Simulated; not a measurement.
## Gd2SO2: what a change of element does

All numbers are results of r²SCAN, scalar-relativistic (spin polarisation where moments were expected) in a plane-wave PAW code at 500 eV, Gaussian smearing of 0.05 eV, not measurements.

Gd2SO2 was relaxed to zero pressure in the Ce2O2S-type structure.

Symmetry: P-3m1, No. 164, trigonal system. The conventional cell has a = 3.854 Å, b = 3.854 Å, c = 6.670 Å, α = 90.00°, β = 90.00°, γ = 120.00°. Gd (site symmetry 3m) has 4 O at 2.30 to 2.32 Å as nearest neighbours. O (site symmetry 3m) is surrounded by 4 Gd at 2.30 to 2.32 Å. Around S (site symmetry -3m) lie 6 Gd at 2.91 Å and 6 O at 3.33 Å. Neighbours are those within 15 % of a site's shortest distance, so a longer bond may be listed from one end only.

Results for Gd2SO2: a (Å) 3.854, c (Å) 6.670, V (Å³/atom) 17.16, shortest unlike bond (Å) 2.30, gap (eV) 2.97, largest moment (μB) 6.86, moments parallel, B0 (GPa) 121, E_f (eV/atom) -3.42.

Problem. All S is replaced by Se and the cell relaxed again in the same space group. What comes out?

Solution. Gd2SeO2: a (Å) 3.891, c (Å) 6.877, V (Å³/atom) 18.04, shortest unlike bond (Å) 2.30, gap (eV) 2.22, largest moment (μB) 6.86, moments parallel, B0 (GPa) 113, E_f (eV/atom) -3.33.

The volume changes by +5.1 %, or +1.7 % in mean length, and the shortest unlike bond by 0.00 Å. The bulk modulus goes from 121.3 to 113.4 GPa, as V^−1.3: with like bonding the larger cell is the softer. The formation energy moves by 0.09 eV/atom, so Gd2SO2 is the more strongly bound against its own elements.

The magnetic order is the one that the runs kept or chose among a few; it needn't be the lowest. Without a U the 4f levels of Gd lie too near the Fermi level. Spin–orbit coupling is left out, which matters for the heaviest elements here. The PAW datasets are PBE ones. The gaps are differences of one-electron levels. E_f is the formation energy from the elements run alike, at 0 K, without zero-point energy or any correction for the binding of gas molecules or dispersion between the molecules, chains or layers of the solid elements; it is good to about 0.01 eV/atom as a calculation, less where an element has an open f shell.

All runs used the PAW datasets of the set soft_2.

Timing: 12 of the runs behind this (inputs of 5 atoms) needed 56 to 89 s of wall time each (median 80 s), on 4 threads of Arm Neoverse V1. Launch command: `dft run input.yaml --threads 4 --pin off --max-ram 8192MiB --backend cpu --events-out ev --progress --plain --runs-dir out`. The hosts were shared with other jobs. The program was a development build.
